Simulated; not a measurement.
CdSi₂: reading a single point

```
CELL_PARAMETERS angstrom
3.35180 0.00000 0.00000
1.68084 -3.05055 0.00000
0.00000 0.00000 26.34930
ATOMIC_POSITIONS crystal
Si 0.33284 0.32392 0.36905
Si 0.59589 0.70282 0.57327
Cd 0.29195 0.33364 0.52061
Cd 0.66700 0.74079 0.32259
Si 0.89248 0.03553 0.47087
Si 0.90023 0.99968 0.67741
```

Single point with r2SCAN, dipole correction along c with an applied field of 0.111 V/Å, no spin polarisation. Cutoff 500 eV, PAW datasets, 6×6×1 (shifted by 0, 0.5, 0 steps) k mesh, fermi-dirac filling (width 0.1 eV).

- At the Fermi level: It is a metal, with about 3.1 states/eV a cell as the mean within 0.25 eV of the Fermi level, mostly Si p (75 %).
- Forces: The largest is on Si1: 5.22 eV/Å, components (0.71, -2.12, 4.72). It makes 147° with the line to a nearest neighbour, Cd4 at 2.16 Å, pointing away from it.

Origin: a slab in vacuum, so it need not be a known compound. Caveats: the exchange-correlation potential is rough where the density is thin; the k mesh is coarse if the cell is a metal; atoms or cell far from equilibrium; stress is the mean over slab and vacuum.

The run behind this (6 atoms in its input) needed 55 s on 2 threads (processor not recorded). The program was a development build.
